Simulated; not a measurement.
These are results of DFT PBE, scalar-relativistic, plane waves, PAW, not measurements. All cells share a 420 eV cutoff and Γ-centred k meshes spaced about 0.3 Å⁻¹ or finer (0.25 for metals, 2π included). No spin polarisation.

All energies are static (0 K, no zero-point motion).

Two relaxed structures of Zr2ZnAs2:

A.

```xyz
10
Lattice="-3.8715 5.1547 2.6720 3.8715 -5.1547 2.6720 3.8715 5.1547 -2.6720" Properties=species:S:1:pos:R:3 pbc="T T T"
Zr    1.3140    3.8861    0.0000
Zr    2.5575    1.2686    2.6720
Zr   -1.3140    3.8861    2.6720
Zr    5.1855    1.2686    0.0000
Zn    0.0000    0.0000    1.3360
Zn    0.0000    0.0000    4.0081
As    1.3725    6.6005    0.0000
As    2.4990   -1.4458    2.6720
As    2.4990    1.4458    0.0000
As    1.3725    3.7090    2.6720
```

B.

```xyz
5
Lattice="4.7429 0.0000 0.0000 -2.3715 4.1075 0.0000 0.0000 0.0000 5.4170" Properties=species:S:1:pos:R:3 pbc="T T T"
Zr    0.0000    2.7383    4.1079
Zr    2.3715    1.3692    1.3092
Zn    0.0000    0.0000    0.0000
As    0.0000    2.7383    1.4202
As    2.3715    1.3692    3.9968
```

Question: Which is lower in energy, and by how much?

Answer: A is lower, by 86 meV/atom. A has space group Ibam (No. 72), 21.3 Å³/atom and no gap on its mesh; B has space group P-3m1 (No. 164), 21.1 Å³/atom and no gap. Counting As atoms around Zn and Zr (those within 1.25 times the shortest such distance or 1.15 times the sum of covalent radii; the shortest distance is added where it is long for a bond), A has Zr 5, Zn 4 from 3.2 Å and B has Zr 5, Zn 6 from 3.1 Å. Both come from trial cells of a structure search.

Trial moments fell under 0.15 μB along the way in Ibam and P-3m1; another start might hold them. Cells relaxed within their symmetry can be saddle points.

Wall times with 5 to 10 atoms in the input, where recorded: PBE single point (2 runs), 61 s to 3 min each; PBE cell relaxation (2 runs), 1.8 to 22 min each. They ran on one thread of AMD EPYC (Zen 3). Launch command: `dft run input.yaml --threads 1 --pin off --max-ram 2560MiB --backend cpu --events-out ev --progress --plain --runs-dir out`. The times give a sense of scale, and aren't a controlled comparison. The hosts were shared, so the times are rough. The program was a development build.
